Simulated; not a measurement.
Relaxed sheet of InSe (a trial structure of the M2X2 type), cell area A = 14.044 Å²:

```
In Se
1.0
     4.02703    0.00000    0.00000
    -2.01352    3.48751    0.00000
     0.00000    0.00000   34.00000
In Se
2 2
Direct
  0.00000 0.00000 0.54111
  0.00000 0.00000 0.45889
  0.33333 0.66667 0.57921
  0.33333 0.66667 0.42079
```

Method: DFT PBE+D3(BJ), scalar-relativistic, plane waves, PAW. Plane waves to 420 eV, a k mesh through Γ of 12×12×1 on the computed 4-atom cell and Gaussian smearing (0.02 eV); no spin polarisation. The sheet is isolated along c (Coulomb cut-off).

Under strain along x with y held, atoms relaxed, stress positive in compression; ΔE is the free energy at this smearing, of which the stress is the derivative:

| strain (%) | σxx (N/m) | σyy (N/m) | ΔE (meV/cell) | thickness (Å) |
| --- | --- | --- | --- | --- |
| -2 | 1.103 | 0.293 | 9.42 | 5.428 |
| +2 | -0.997 | -0.287 | 8.98 | 5.343 |

Task: Which in-plane elastic constants follow from the stresses?

Result: Central differences over Δε = 0.04 give C11 = 52.5 N/m from the stress along the strain and C12 = 14.5 N/m from the stress across it. The sheet is hexagonal, so C22 = C11: Poisson's ratio is C12/C11 = 0.28, Young's modulus (C11² − C12²)/C11 = 48 N/m and the shear modulus (C11 − C12)/2 = 19.0 N/m.

Task: Do the energies agree?

Result: The second difference [ΔE(−ε) + ΔE(+ε)]/(A·ε²) = (9.42 + 8.98) meV/(14.044 Å² × 0.0004) × 16.02 N/m per eV/Å² = 52.5 N/m should equal C11 = 52.5 N/m; they differ by 0.1 %, so the two routes agree. The stress in compression and in tension differ in size because of the third-order constants.

Task: The unstrained thickness between the outer atoms is 5.386 Å. How does it respond?

Result: d ln t/dε = (5.343 − 5.428)/(5.386 × 0.04) = -0.39: the sheet thins as it is stretched, as its bonds turn towards the plane.

Task: The gap on the k mesh is 1.791 eV at −2 %, 1.628 eV unstrained and 1.450 eV at +2 %. What is its slope?

Result: On the stretched side -89 meV a percent, on the compressed side -82 meV a percent.

The sheet is elastically soft for a covalently bonded layer, with C11 of 52.5 N/m, because its buckled In–Se framework can take up strain largely by opening bond angles, which costs less than stretching bonds. The In–In bonds stand normal to the plane and carry little of the in-plane load. The larger stress in compression is the usual anharmonicity of bonds that stiffen as they shorten.

The gap falls steadily from compression to tension. In this family the conduction-band edge is largely antibonding between In s and Se p states, so weaker In–Se overlap on stretching probably lowers it and narrows the gap; the gaps alone don't show how the shift is divided between the two band edges. With y held, the slope belongs to a clamped sheet. A stretched strip free to contract sideways would give back part of the area gained, and its gap would probably respond less. The positive in-plane moduli support stability against small homogeneous in-plane strains, but not against finite-wavelength distortions.

Wall-clock times with 4 atoms in the input, where recorded: PBE+D3(BJ) cell relaxation, 35 s on 2 threads of Intel Xeon Platinum 8488C (Sapphire Rapids); PBE+D3(BJ) relaxation (3 runs), 4.3 to 5.6 min each on 2 threads of Intel Xeon at 2.5 GHz (Skylake/Cascade Lake). Launch command: `dft run input.yaml --threads 2 --pin off --max-ram 5120MiB --backend cpu --events-out ev --progress --plain --runs-dir out`. The times give a sense of scale, and aren't a controlled comparison. The hosts were shared, and the program was a development build.
